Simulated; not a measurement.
Method: DFT PBE, scalar-relativistic, plane waves, PAW. All cells share a 420 eV cutoff and Γ-centred k meshes spaced about 0.3 Å⁻¹ or finer (0.25 for metals, 2π included). No spin polarisation.

Temperature and zero-point effects are left out.

Two relaxed structures of HfIn4SiO6:

A.

```
Hf In Si O
1.0
     2.41414   -8.12134    0.00000
     2.41414    8.12134    0.00000
    -0.99608    0.00000    4.72930
Hf In Si O
1 4 1 6
Direct
  0.00000 0.00000 0.00000
  0.66331 0.33669 0.00000
  0.16209 0.83791 0.50000
  0.33669 0.66331 0.00000
  0.83791 0.16209 0.50000
  0.50000 0.50000 0.50000
  0.73030 0.73030 0.27048
  0.26970 0.26970 0.72952
  0.19567 0.35702 0.27610
  0.64298 0.80433 0.72390
  0.80433 0.64298 0.72390
  0.35702 0.19567 0.27610
```

B.

```
Hf In Si O
1.0
     5.27743    0.00000    0.00000
    -2.63872    4.57039    0.00000
     0.00000    0.00000   10.55905
Hf In Si O
1 4 1 6
Direct
  0.00000 0.00000 0.00000
  0.33333 0.66667 0.30446
  0.33333 0.66667 0.69554
  0.66667 0.33333 0.78919
  0.66667 0.33333 0.21081
  0.33333 0.66667 0.00000
  0.30634 0.37162 0.89972
  0.62838 0.69366 0.10028
  0.62838 0.93471 0.89972
  0.06529 0.37162 0.10028
  0.06529 0.69366 0.89972
  0.30634 0.93471 0.10028
```

**Question.** Which is lower in energy, and by how much?

**Answer.** B is lower, by 7 meV/atom. A has space group C2/m (No. 12), 15.5 Å³/atom and no gap on its mesh; B has space group P312 (No. 149), 21.2 Å³/atom and a gap of 0.04 eV. Counting O atoms around Hf, In and Si (those within 1.25 times the shortest such distance or 1.15 times the sum of covalent radii; a plus sign parts nearer from farther groups; the shortest distance is added where it is long for a bond; a slash parts the counts of unlike sites), A has Hf 6, In 2, Si 2+4 and B has Hf 6, In 3/3 from 2.6 Å, Si 6. Both come from trial cells of a structure search, whose lowest cell (P1, 19.3 Å³/atom) lies 21 meV/atom below the lower of the two.

Weakly bound directions are ill-defined at this level, which has no dispersion term (C2/m, P312), and this can change margins and order among such cells. Spin–orbit coupling, which can matter for Hf, is left out. The zero gap of C2/m may come from the functional, which often closes small gaps, or the cell may be a true semimetal. Small gaps are read on the mesh alone, and bands can cross between its points. With atoms moved at random, B (by 11 meV/atom) fell into a lower structure and A came back. Some structure types and database cells were kept out of the candidates from the start, so a known form may be missing.

Wall times, where recorded: PBE cell relaxation (3 runs, 12 atoms), 43 s to 3.9 min each on 3 to 5 threads; PBE phonon run, 13 min on 12 threads. They ran on Intel Xeon Platinum 8488C (Sapphire Rapids). Launch command of the longest: `dft run input.yaml --threads 12 --pin off --max-ram 43008MiB --backend cpu --events-out ev --progress --plain --runs-dir out`. This isn't a like-for-like benchmark. The hosts were shared, so the times are rough. The program was a development build.
